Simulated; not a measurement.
How far is this Cd3TeSe2 from the hull?

These are results of DFT PBE, scalar-relativistic, plane waves, PAW, not measurements. Settings: cutoff 420 eV, Γ-centred meshes spaced at most about 0.3 Å⁻¹ (2π included), Gaussian smearing. No spin polarisation.

The zero of energy is the elements' standard structures at the same level; no fitted shifts are applied.

Temperature and zero-point effects are left out. Spin–orbit coupling, which can matter for Te, is left out. The reference forms of Se and Te are held partly by dispersion forces, which this level lacks.

The competitors are the elements and 9 reference phases of this chemical system (from databases or known types, among them Cd2TeSe, Cd4Te3Se, Cd4TeSe3, CdSe, CdSe2, CdTe, Te3Se, TeSe), relaxed at the same level; other known phases may be missing.

The candidate was reached from: Te and Se ordered on zinc blende sites.

```cif
data_structure
_symmetry_space_group_name_H-M 'I-4m2'
_symmetry_Int_Tables_number 119
_cell_length_a 4.4867
_cell_length_b 4.4867
_cell_length_c 18.9632
_cell_angle_alpha 90.000
_cell_angle_beta 90.000
_cell_angle_gamma 90.000
_cell_volume 381.73
loop_
_atom_site_label
_atom_site_type_symbol
_atom_site_symmetry_multiplicity
_atom_site_Wyckoff_symbol
_atom_site_fract_x
_atom_site_fract_y
_atom_site_fract_z
_atom_site_occupancy
Cd1 Cd 4 e 0.50000 0.50000 0.34132 1
Cd2 Cd 2 b 0.50000 0.50000 0.00000 1
Te1 Te 2 d 0.50000 0.00000 0.25000 1
Se1 Se 4 f 0.00000 0.50000 0.07913 1
```

Q: Is it stable, and against what?

A: Not stable. Its formation energy is -0.566 eV/atom. The lowest competing mixture at this composition is this:

| phase | space group | source | share of atoms | ΔE_f (eV/atom) |
| --- | --- | --- | --- | --- |
| CdSe | F-43m (No. 216) | Materials Project | 0.6667 | -0.633 |
| CdTe | F-43m (No. 216) | COD | 0.3333 | -0.464 |

The mixture lies at -0.577 eV/atom, and the candidate lies 11 meV/atom above it. The candidate matches no cell in the subsets of the Crystallography Open Database and the Materials Project at hand. That margin is within the range where metastable phases are often made. Whether it is a true minimum wasn't tested by phonons.
